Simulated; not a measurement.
# Calculated with an electronic-structure code: KVF3, relaxation

Input:

```yaml
crystal:
  lattice:
    - [4.061796, 0.0, 0.0]
    - [0.031675, 4.062346, 0.0]
    - [0.0, 0.0, 20.616737]
  atoms:
    - { symbol: V, position: [0.523927, 0.514576, 0.139922], spin: -2.0 }
    - { symbol: V, position: [0.575797, 0.559587, 0.338354], spin: 2.0 }
    - { symbol: F, position: [0.483109, 0.52376, 0.049036], spin: 0.0 }
    - { symbol: F, position: [0.481805, 0.518014, 0.248706], spin: 0.0 }
    - { symbol: F, position: [0.518325, 0.003342, 0.147152], spin: 0.0 }
    - { symbol: F, position: [0.528158, 0.071749, 0.340312], spin: 0.0 }
    - { symbol: F, position: [0.012481, 0.512056, 0.148324], spin: 0.0 }
    - { symbol: F, position: [0.050404, 0.506569, 0.343078], spin: 0.0 }
    - { symbol: K, position: [0.001337, 0.029752, 0.044772], spin: 0.0 }
    - { symbol: K, position: [0.031515, 0.033885, 0.240082], spin: 0.0 }
kpoints:
  mp_grid: { grid: [5, 5, 1], shift: [0.0, 0.0, 0.0] }
magnetization:
  spin_polarized: true
scf:
  occupations: { method: fermi_dirac }
  lower_state_search: "off"
hamiltonian:
  pseudopotentials: { kind: paw }
  xc: r2scan
basis:
  ecutwfc: 500
  fft_grid_basis: typed
relax:
  max_steps: 60
  f_tol: 0.03
output:
  forces: true
  stress: true
  eigenvalues: true
  bader: false
  populations: true
  elf: true
  write_potential: true
  volumetric_format: npy
  dos:
    e_range: [-12, 8]
    de: 0.05
    projected: { site_lists: { F: [F], K: [K], V: [V] } }
    method: { smearing: { sigma: 0.1, scheme: gaussian } }
  write_density: true
checkpoint:
  read: saved_state
```

Run with:

```bash
dft run input.yaml --threads 2 --pin off --max-ram 4096MiB --backend cpu --events-out ev --progress --plain --runs-dir out
```

Origin of the cell: a slab in vacuum, so it need not be a known compound.

The smearing width isn't typed, so it takes its default of 0.1 eV.

The saved state is a converged single point of the same cell, with its larger moments on V1 down, V2 up.

Steps:

| step | ΔF (meV/atom) | max force component (eV/Å) | SCF iterations | step was |
| --- | --- | --- | --- | --- |
| 1 | 0.0 | 2.760 | 22 | accepted |
| 2 | -46.9 | 1.717 | 10 | accepted |
| 3 | -65.6 | 0.469 | 11 | accepted |
| 4 | -66.8 | 0.022 | 8 | accepted |
| 5 | -66.8 | 0.025 | 6 | accepted |

Before:

Space group P1 (No. 1); the run's cell has a = 4.062 Å, b = 4.062 Å, c = 20.617 Å, α = 90.00°, β = 90.00°, γ = 89.55°. Shortest distances: F–V 1.88 Å, F–F 2.61 Å, F–K 2.70 Å, K–V 3.36 Å.

The relaxed structure.

Space group P1 (No. 1); the run's cell has a = 4.062 Å, b = 4.062 Å, c = 20.617 Å, α = 90.00°, β = 90.00°, γ = 89.55°. Shortest distances: F–V 2.02 Å, F–K 2.79 Å, F–F 2.86 Å, K–V 3.42 Å.

```xyz
10
Lattice="4.0618 0.0000 0.0000 0.0317 4.0623 0.0000 0.0000 0.0000 20.6167" Properties=species:S:1:pos:R:3 pbc="T T T"
V     2.1268    2.1423    2.9313
V     2.1425    2.1411    7.0401
F     2.1210    2.1439    0.8830
F     2.1264    2.1417    5.0167
F     2.1096    0.1113    2.9678
F     2.1289    0.1105    7.0402
F     0.0954    2.1435    2.9680
F     0.1097    2.1403    7.0549
K     0.0773    0.1119    1.0564
K     0.0915    0.1108    5.0946
```

```yaml
Free_energy_lowered_by: 66.8 meV/atom
Final_pressure: 0.42 GPa
Relaxation_steps_listed: 5
Gap_on_the_mesh: 0.35 eV
Site_moments_at_the_end_small_spheres_which_read_low: V1 -2.2, V2 +2.2 μB
Total_moment: 0.04 μB
```

Caveats: no dipole correction across the slab; stress and pressure are means over slab and vacuum; the SCF threshold is looser than advised for a stress; the exchange-correlation potential is rough where the density is thin; the magnetic state was chosen at the start cell and may not be the lowest after relaxing.

Time: 11 min on 2 threads of Arm Neoverse V1 (shared host), peak memory 1.5 GiB, from a saved density.
